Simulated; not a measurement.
**CdCl2-type HfS2**

The computed numbers are results of PBEsol, scalar-relativistic (no spin polarisation) in a plane-wave PAW code at 420 eV, Γ-centred 10×10×10 mesh, 0.05 eV Gaussian smearing; PAW files: the program's generated set soft_2.

```cif
data_structure
_symmetry_space_group_name_H-M 'P 1'
_symmetry_Int_Tables_number 1
_cell_length_a 6.5263
_cell_length_b 6.5263
_cell_length_c 6.5263
_cell_angle_alpha 31.992
_cell_angle_beta 31.992
_cell_angle_gamma 31.992
_cell_volume 69.32
loop_
_atom_site_label
_atom_site_type_symbol
_atom_site_fract_x
_atom_site_fract_y
_atom_site_fract_z
_atom_site_occupancy
Hf1 Hf 0.00000 0.00000 0.00000 1
S1 S 0.25541 0.25541 0.25541 1
S2 S 0.74459 0.74459 0.74459 1
```

The cell came from substitution into a structure type; whether the compound takes it is for experiment to say.

The cell above was scaled in volume, and shape and atoms were relaxed at each volume within its symmetry. Energies are counted from the cell above.

The cell is relaxed to zero pressure at this level.

```json
{"V (Å³/atom)": "22.18", "ΔE (meV/atom)": "?", "P (GPa)": "?", "gap on the mesh (eV)": "?"}
{"V (Å³/atom)": "22.64", "ΔE (meV/atom)": "0.4", "P (GPa)": "0.24", "gap on the mesh (eV)": "0.82"}
{"V (Å³/atom)": "23.11", "ΔE (meV/atom)": "0.0", "P (GPa)": "0.00", "gap on the mesh (eV)": "0.87"}
{"V (Å³/atom)": "23.57", "ΔE (meV/atom)": "0.2", "P (GPa)": "-0.22", "gap on the mesh (eV)": "0.92"}
{"V (Å³/atom)": "24.03", "ΔE (meV/atom)": "0.8", "P (GPa)": "-0.31", "gap on the mesh (eV)": "0.96"}
```

Problem. Fill in the withheld row.

Solution. ΔE (meV/atom): 1.8, P (GPa): 0.64, gap on the mesh (eV): 0.75.

Problem. Can a bulk modulus be trusted from these points?

Solution. No. The energies are smooth (scatter 0.00 meV/atom), but the fit's B0′ of 24.1 is out of the usual range: the curve is too flat or too lopsided over this range, as for soft or weakly bound crystals, and a third-order form can't fix it.

Kohn–Sham gaps of semilocal functionals lie under measured ones, often by a third or more. These numbers lack spin–orbit coupling. The structure is built of weakly bound layers, and this functional has no dispersion term, so their spacing and all that hangs on it (volume, the soft elastic constants, low modes, dielectric constants) are poorly given.

Wall time of the runs with 3 atoms in the input, where recorded: PBEsol single point, 11 s; PBEsol fixed-volume relaxation (4 runs), 11 s each. They ran on 4 threads (processor not recorded). This isn't a like-for-like benchmark. The program was a development build.
